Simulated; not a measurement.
RbH built on the rocksalt prototype (r2SCAN geometry), in the program:

```cif
data_structure
_symmetry_space_group_name_H-M 'P 1'
_symmetry_Int_Tables_number 1
_cell_length_a 4.2456
_cell_length_b 4.2456
_cell_length_c 4.2456
_cell_angle_alpha 60.000
_cell_angle_beta 60.000
_cell_angle_gamma 60.000
_cell_volume 54.11
loop_
_atom_site_label
_atom_site_type_symbol
_atom_site_fract_x
_atom_site_fract_y
_atom_site_fract_z
_atom_site_occupancy
Rb1 Rb 0.00000 0.00000 0.00000 1
H1 H 0.50000 0.50000 0.50000 1
```

G0W0@r2SCAN with 296 empty bands, a screening cutoff of 180 eV and a 6×6×6 mesh (PAW, contour deformation) gives 5.406 eV over the mesh points, from an r2SCAN gap of 3.323 eV; it sums over 301 bands with 307 plane waves in the screening and a wave cutoff of 500 eV. The G0W0 figures hold for the stated bands, cutoff and mesh and aren't extrapolated. No spin polarisation and no zero-point or thermal motion.

Problem. Estimate the gap with starting point PBE0, with them a wave cutoff of 420 eV.

Solution. 5.992 eV (+0.586 eV), from a Kohn-Sham gap of 4.626 eV.

Problem. Another run gave a Kohn-Sham gap of 2.911 eV and a G0W0 gap of 5.066 eV, summing over 301 bands with 307 plane waves in the screening and a wave cutoff of 420 eV. What was changed?

Solution. Starting point PBE, with them a wave cutoff of 420 eV. The Kohn-Sham gap has moved while bands and screening basis stay; the higher wave cutoff is that of a meta-GGA.

Problem. Estimate the gap with starting point HSE06, with them a wave cutoff of 420 eV.

Solution. 5.721 eV (+0.315 eV), from a Kohn-Sham gap of 3.907 eV.

Time and hardware: 4 timed runs behind this (inputs of 2 atoms) took 70 s to 3.5 min of wall time each, on one NVIDIA H100 GPU, with 2 threads of AMD EPYC 7R13 (Zen 3). The hosts were shared, so the times are rough. The program was a development build.
